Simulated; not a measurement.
## AlZn₂: from a trial structure to a relaxed crystal

Computed with an electronic-structure code, DFT PBE, scalar-relativistic, plane waves, PAW. Cutoff 420 eV, Γ-centred k mesh, Gaussian smearing, no spin polarisation in the final step.

AlZn₂ was placed on the sites of a reported Hg2Rh cell (P4/mmm, No. 123), with Al in place of Rh, Zn in place of Hg, at a guessed volume.

```
CELL_PARAMETERS angstrom
4.00852 0.00000 0.00000
0.00000 4.00852 0.00000
0.00000 0.00000 2.64064
ATOMIC_POSITIONS crystal
Al 0.00000 0.00000 0.00000
Zn 0.00000 0.50000 0.50000
Zn 0.50000 0.00000 0.50000
```

Steps on the 4×4×6 mesh (3 atoms). 10 of 10 steps are shown, and the free energy counts from the last. Trial steps that were taken back and renewals of the plane-wave basis can be among the rows.

| step | ΔF (meV/atom) | V (Å³/atom) | P (GPa) |
| --- | --- | --- | --- |
| 1 | 322.2 | 14.14 | 28.47 |
| 2 | 119.7 | 15.64 | 13.59 |
| 3 | 34.7 | 17.02 | 4.82 |
| 4 | 17.3 | 18.46 | -0.38 |
| 5 | 12.8 | 18.46 | 0.02 |
| 6 | 21.7 | 18.65 | -1.58 |
| 7 | 11.9 | 18.43 | -0.05 |
| 8 | 1.0 | 18.43 | 0.78 |
| 9 | 0.1 | 18.57 | 0.24 |
| 10 | 0.0 | 18.57 | 0.23 |

Steps on the 12×12×14 mesh (3 atoms). 4 of 7 steps are shown, and the free energy counts from the last.

```json
{"step": "1", "ΔF (meV/atom)": "4.7", "V (Å³/atom)": "18.57", "P (GPa)": "-0.03"}
{"step": "2", "ΔF (meV/atom)": "1.4", "V (Å³/atom)": "18.57", "P (GPa)": "0.05"}
{"step": "3", "ΔF (meV/atom)": "0.2", "V (Å³/atom)": "18.59", "P (GPa)": "0.15"}
{"step": "7", "ΔF (meV/atom)": "0.0", "V (Å³/atom)": "18.65", "P (GPa)": "0.01"}
```

A final relaxation ran on a 12×12×14 mesh. The relaxed crystal, P4/mmm (No. 123):

```
Al Zn
1.0
     4.33569    0.00000    0.00000
     0.00000    4.33569    0.00000
     0.00000    0.00000    2.97604
Al Zn
1 2
Direct
  0.00000 0.00000 0.00000
  0.00000 0.50000 0.50000
  0.50000 0.00000 0.50000
```

```json
{
  "Volume per atom": "18.65 Å³",
  "Density": "4.68 g/cm³",
  "Energy over the elements": "0.16 eV/atom",
  "Gap on the 12×12×14 mesh": "0 eV (a metal)"
}
```

Formation energies are uncorrected and refer to the elements' standard structures at the same level.

The final run used a 12×12×14 mesh on its 3-atom cell and 0.10 eV smearing. For metals, differences of a few meV/atom aren't resolved.

Symmetry constrained the relaxation, so the result can be a saddle point.

Cost: 3 runs of about 2.2 core-minutes in all, on Arm Neoverse V1 (shared hosts).